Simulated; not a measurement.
This HfZr2Se6 structure is the end of a relaxation. The cell was found from a structure generator's guess, not taken from experiment.

Method: DFT PBE, scalar-relativistic, plane waves, PAW. Cutoff 420 eV, Γ-centred mesh, Gaussian smearing, no spin polarisation.

```yaml
crystal:
  lattice:
    - [3.28178, 1.89474, 6.94147]
    - [-3.28178, 1.89474, 6.94147]
    - [0.00000, -3.78948, 6.94147]
  atoms:
    - { symbol: Zr, position: [0.33334, 0.33334, 0.33334] }
    - { symbol: Zr, position: [0.66666, 0.66666, 0.66666] }
    - { symbol: Hf, position: [0.00000, 0.00000, 0.00000] }
    - { symbol: Se, position: [0.25521, 0.59293, 0.92408] }
    - { symbol: Se, position: [0.59293, 0.92408, 0.25521] }
    - { symbol: Se, position: [0.92408, 0.25521, 0.59293] }
    - { symbol: Se, position: [0.07592, 0.74479, 0.40707] }
    - { symbol: Se, position: [0.40707, 0.07592, 0.74479] }
    - { symbol: Se, position: [0.74479, 0.40707, 0.07592] }
```

Formation energies are uncorrected and refer to the elements' standard structures at the same level.

Problem. Find its symmetry and describe it.

Solution. R-3 (No. 148), with Zr and Hf ordered on cadmium iodide sites. Conventional cell: a = 6.564 Å, c = 20.824 Å. Zr has 6 Se at 2.71 Å, 3 Hf at 3.79 Å and 3 Zr at 3.79 Å; Hf has 6 Se at 2.69 Å and 6 Zr at 3.79 Å; Se has 1 Hf at 2.69 Å and 2 Zr at 2.71 Å.

Problem. How far does it lie from the elements in energy?

Solution. −1.354 eV/atom. A negative formation energy is needed for stability but isn't enough: competing phases decide.

Problem. Is it a metal?

Solution. No, the gap on the 6×6×6 mesh is 0.45 eV.

The last run used a 6×6×6 mesh for its 9-atom cell and Gaussian smearing of 0.02 eV. Weakly bound directions are ill-defined at this level, which has no dispersion term. Spin–orbit coupling, which can matter for Hf, is left out. Kohn–Sham gaps at this level usually fall short of measured ones. The reference form of Se is held partly by dispersion forces, which this level lacks. Symmetry constrained the relaxation, so the result can be a saddle point.

Wall-clock times with 9 atoms in the input, where recorded: PBE single point, 9.7 s; PBE cell relaxation (3 runs), 1.7 to 9.8 min each. They ran on one thread of Intel Xeon at 2.7 GHz. Launch command: `dft run input.yaml --threads 1 --pin off --max-ram 2560MiB --backend cpu --events-out ev --progress --plain --runs-dir out`. This isn't a like-for-like benchmark. The hosts were shared, so the times are rough. The program was a development build.
